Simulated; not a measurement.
## Property card for BeSe

Computed with an electronic-structure code, DFT PBE, scalar-relativistic, plane waves, PAW.

Cutoff 420 eV; k points 4×4×8 on the computed 8-atom cell (Γ-centred); Gaussian smearing, width 0.02 eV; no spin polarisation.

The structure is relaxed at this level of theory with its symmetry kept, and needn't be the ground state of this composition.

```
CELL_PARAMETERS angstrom
6.30478 0.00000 0.00000
0.00000 6.30478 0.00000
0.00000 0.00000 3.50649
ATOMIC_POSITIONS crystal
Be 0.17044 0.17044 0.50000
Be 0.82956 0.82956 0.00000
Be 0.32956 0.67044 0.25000
Be 0.67044 0.32956 0.75000
Se 0.82789 0.17211 0.25000
Se 0.17211 0.82789 0.75000
Se 0.67211 0.67211 0.50000
Se 0.32789 0.32789 0.00000
```

| Quantity | Value |
| --- | --- |
| Space group | P4_32_12 (No. 96) |
| Volume per atom | 17.42 Å³ |
| Formation energy from the elements' standard states (uncorrected) | -0.489 eV/atom |
| Kohn–Sham band gap | 2.05 eV |
| Orbital (Löwdin) character of the top 1 eV of the valence band | Se 4p 89 %, unprojected 8 % |
| Bader charge by site (e) | Be (4 in the cell) 1.57, Se (4 in the cell) -1.57 |

Another cell of BeSe relaxed alike, in F-43m, lies 112 meV/atom lower, so this cell isn't the stable form at this level.

The cell was found from a structure generator's guess, not taken from experiment. Kohn–Sham gaps at this level usually fall short of measured ones.

Wall-clock times, where recorded: PBE cell relaxation (2 runs, 8 to 10 atoms), 22 to 69 s each; PBE single point (8 atoms), 3.4 min. They ran on one thread of Arm Neoverse V1 or Arm Neoverse V2. Launch command: `dft run input.yaml --threads 1 --pin off --max-ram 2560MiB --backend cpu --events-out ev --progress --plain --runs-dir out`. This isn't a like-for-like benchmark. The hosts were shared, so the times are rough. The program was a development build.
